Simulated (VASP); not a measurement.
Input of a VASP 6.6.1 run:

Contents of INCAR:

```
SYSTEM = BiSe
  PREC = Accurate
  ENCUT = 520
  EDIFF = 1E-6
  ISMEAR = 0
  SIGMA = 0.1
  LREAL = .False.
  LASPH = .True.
  NELM = 100
  ALGO = Fast
  ISIF = 2
  LWAVE = .False.
  LCHARG = .False.
  LDIPOL = .True.
  IDIPOL = 3
  DIPOL = 0.5 0.5 0.294
  GGA = PE
  NBANDS = 18
```

The input KPOINTS:

```
Automatic mesh
0
Gamma
  14 14 1
  0 0 0
```

File POSCAR:

```
BiSe
1.0
    4.1001995317      0.0000000000      0.0000000000
    0.0000000000      4.1001995317      0.0000000000
    0.0000000000      0.0000000000     23.8000000000
Bi Se
1 1
Direct
    0.5000000000      0.5000000000      0.2941176471
    0.0000000000      0.0000000000      0.2941176471
```

Potentials or basis: VASP PAW PBE potentials, release 64 (Bi_d, Se).

Command:

```sh
$ cat potpaw_PBE.64/Bi_d/POTCAR potpaw_PBE.64/Se/POTCAR > POTCAR
$ mpirun -np 1 vasp_std > vasp.out
```

(1) Predict the band gap on the k mesh.

Results:

(1) none (metal or under the smearing width).

Caveat: spin-orbit coupling is left out, which moves the levels of the heavy elements.

Time and hardware: the PBE single point behind this (2 atoms in its input) needed 5.9 min of wall time on one MPI rank of Intel Xeon Platinum 8488C (Sapphire Rapids). The host was shared with other jobs.
